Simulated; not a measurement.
Relaxing antimony (omega (AlB2-type))

Method: DFT, PBE, plane waves (420 eV) with PAW, scalar-relativistic.

k-point mesh 7×7×10, Fermi-Dirac smearing 0.1 eV, no spin polarisation. Cell and atoms relax.

Starting structure:

```cif
data_structure
_symmetry_space_group_name_H-M 'P 1'
_symmetry_Int_Tables_number 1
_cell_length_a 5.3556
_cell_length_b 5.3556
_cell_length_c 3.2830
_cell_angle_alpha 90.000
_cell_angle_beta 90.000
_cell_angle_gamma 120.000
_cell_volume 81.55
loop_
_atom_site_label
_atom_site_type_symbol
_atom_site_fract_x
_atom_site_fract_y
_atom_site_fract_z
_atom_site_occupancy
Sb1 Sb 0.00000 0.00000 0.00000 1
Sb2 Sb 0.33333 0.66667 0.50000 1
Sb3 Sb 0.66667 0.33333 0.50000 1
```

Q: What cell does the relaxation end in?

A: P6/mmm with a = 5.435 Å, c = 3.241 Å (c/a = 0.596); 27.64 Å³ per atom against 27.18 at the start (1.7 %).

Q: How much energy does the relaxation gain?

A: 3.9 meV per atom.

Path of the relaxation (the plane waves are chosen anew near the end, which can shift the energy a little):

```tsv
step	E − E(final) (meV/atom)	V (Å³/atom)	P (GPa)	max force (eV/Å)
0	3.88	27.183	0.99	0.000
1	0.94	27.837	-0.42	0.000
2	0.17	27.718	-0.17	0.000
3	0.10	27.635	0.01	0.000
4	0.00	27.635	0.01	0.000
```

Cost: the PBE relaxation behind this (3 atoms in its input) took 37 s of wall time on one thread (processor not recorded). The program was a development build.
